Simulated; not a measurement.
Zr started on a Ba site and Ba started on a Ti site, 3.44 Å apart on the ideal sites in cubic perovskite BaTiO3, 40 atoms, charge 0

Level of theory: DFT, PBEsol, PAW, plane waves.

Command:

```sh
dft run in.yaml --threads 8 --pin off --max-ram 13300MiB --runs-dir r --events-out ev --progress --plain
```

The input less its lattice and atoms:

```yaml
crystal:
  symmetry: { detect: false }
kpoints:
  mp_grid: { grid: [1, 1, 1], shift: [0.25, 0.25, 0.25] }
hamiltonian:
  xc: pbesol
scf:
  occupations: { method: fermi_dirac, width: 0.01 }
relax:
  f_tol: 0.03
  max_steps: 80
  escape_saddle: false
  adjacent_minimum: "off"
output:
  forces: true
  eigenvalues: true
  populations: true
```

Start:

```
Ba Zr Ti O
1.0
     7.94042    0.00000    0.00000
     0.00000    7.94042    0.00000
     0.00000    0.00000    7.94042
Ba Zr Ti O
8 1 7 24
Direct
  0.00177 0.00211 0.00404
  0.99578 0.00233 0.49934
  0.99876 0.50431 0.00366
  0.99949 0.49962 0.49895
  0.49661 0.99868 0.00069
  0.49643 0.99891 0.50190
  0.49700 0.50257 0.99964
  0.25040 0.24874 0.24724
  0.50380 0.50281 0.49633
  0.25213 0.25065 0.74946
  0.25399 0.75065 0.25226
  0.24840 0.75251 0.74978
  0.74505 0.25253 0.25029
  0.74896 0.25215 0.74636
  0.74864 0.74777 0.24855
  0.74550 0.75147 0.74719
  0.24959 0.25065 0.00353
  0.25019 0.24602 0.50291
  0.24627 0.75319 0.00140
  0.24801 0.75301 0.49445
  0.74988 0.25081 0.99992
  0.74659 0.25261 0.50020
  0.75243 0.75303 0.99647
  0.74945 0.75630 0.49863
  0.99933 0.24917 0.24750
  0.99691 0.25198 0.75032
  0.00147 0.75033 0.25018
  0.99856 0.74966 0.75183
  0.49741 0.25090 0.24966
  0.49840 0.25183 0.75182
  0.49945 0.74624 0.25286
  0.49545 0.74926 0.75296
  0.25172 0.99743 0.25328
  0.25068 0.00716 0.74765
  0.25132 0.49646 0.24907
  0.24805 0.50383 0.75003
  0.75481 0.99800 0.24925
  0.75302 0.00235 0.75130
  0.75063 0.49787 0.25490
  0.74850 0.49591 0.74892
```

Steps:

```csv
step,energy less the first (eV),largest force component (eV/Å)
start,0.000,8.305
1,-7.562,5.133
2,-9.442,4.336
3,-10.602,2.048
4,-11.704,1.488
5,-13.301,1.236
6,-13.946,1.637
7,-14.487,0.745
8,-14.669,0.627
9,-14.749,0.799
10,-14.833,0.158
11,-14.841,0.098
12,-14.844,0.022
```

A structure on the way, about -13.95 eV from the start:

```
Ba Zr Ti O
1.0
     7.94042    0.00000    0.00000
     0.00000    7.94042    0.00000
     0.00000    0.00000    7.94042
Ba Zr Ti O
8 1 7 24
Direct
  0.99440 0.99317 0.97980
  0.98983 0.99387 0.50936
  0.99459 0.49567 0.99076
  0.99077 0.50136 0.50677
  0.49089 0.99317 0.98807
  0.50045 0.98970 0.50796
  0.49616 0.50371 0.98718
  0.22952 0.22805 0.24456
  0.50876 0.49223 0.42160
  0.25097 0.25082 0.73860
  0.23189 0.73983 0.25257
  0.24844 0.73845 0.74471
  0.74291 0.22882 0.23448
  0.73713 0.25497 0.74432
  0.74952 0.74999 0.24977
  0.74176 0.74533 0.74902
  0.26373 0.28073 0.96474
  0.32109 0.31574 0.52573
  0.24390 0.74504 0.00278
  0.23494 0.75030 0.50757
  0.74829 0.24550 0.00315
  0.72336 0.25928 0.50580
  0.74632 0.74971 0.00415
  0.74893 0.74593 0.50366
  0.95378 0.28341 0.28574
  0.99849 0.24985 0.73553
  0.99815 0.74674 0.24958
  0.99186 0.75181 0.75417
  0.52336 0.29851 0.26337
  0.50860 0.23720 0.76569
  0.51092 0.72069 0.27863
  0.49767 0.75400 0.75323
  0.31122 0.95398 0.25899
  0.24497 0.00720 0.74138
  0.29367 0.52124 0.27810
  0.23806 0.51339 0.75587
  0.73601 0.99826 0.24817
  0.75153 0.99582 0.74990
  0.73938 0.50723 0.26512
  0.74463 0.50108 0.75413
```

End:

```xyz
40
Lattice="7.9404 0.0000 0.0000 0.0000 7.9404 0.0000 0.0000 0.0000 7.9404" Properties=species:S:1:pos:R:3 pbc="T T T"
Ba    7.9140    7.8755    7.7668
Ba    7.8383    7.7733    4.0317
Ba    7.9266    4.0000    7.8752
Ba    7.8710    4.0384    4.0249
Ba    3.9144    7.8991    7.8747
Ba    4.0029    7.8726    4.0320
Ba    3.8950    3.9825    7.8011
Ba    1.7090    1.8201    2.0768
Zr    4.0519    3.8040    3.2825
Ti    1.9270    1.9752    5.8797
Ti    1.9129    5.9200    1.9181
Ti    1.9621    5.8639    5.8587
Ti    5.9148    1.8658    1.8363
Ti    5.8217    1.9884    5.8863
Ti    5.9204    5.9116    1.8953
Ti    5.8689    5.8620    5.9023
O     1.8570    2.0305    7.6796
O     2.6946    2.6085    4.2299
O     2.0143    5.9997    0.0175
O     1.9312    5.8839    4.0242
O     6.1999    1.9730    0.0199
O     5.4529    2.3624    4.1014
O     5.8994    6.0093    0.0394
O     5.9690    5.8890    4.0459
O     7.4579    1.9648    2.6478
O     0.0328    2.0003    5.6542
O     0.0052    5.9930    1.9600
O     7.9162    5.9932    6.0255
O     4.1058    2.2913    1.9183
O     4.0571    1.9146    6.2705
O     4.0980    5.7120    2.2537
O     3.9726    5.9724    5.9567
O     2.4503    7.6065    2.0679
O     1.9751    0.0748    5.7688
O     2.2941    4.1207    2.0667
O     1.8763    4.0802    6.0771
O     5.8142    7.9133    2.0036
O     5.9826    0.0555    5.9005
O     5.9596    4.0179    2.0175
O     5.9908    4.0227    6.0973
```

The run converged.

Time: 56 s of wall time on 8 threads of a Neoverse-V1 processor, on a host shared with other runs; peak host memory 0.99 GiB.

Problem. How much energy did the relaxation gain, and which atom moved most?

Solution. 14.84 eV in 12 steps, from a start with small random displacements (the gain also holds any tilting of the ideal host); atom 18 (O) moved 0.99 Å, the median atom 0.16 Å (drift of the whole cell removed).

The one k point has no symmetry partners, which can distort the end along one axis.
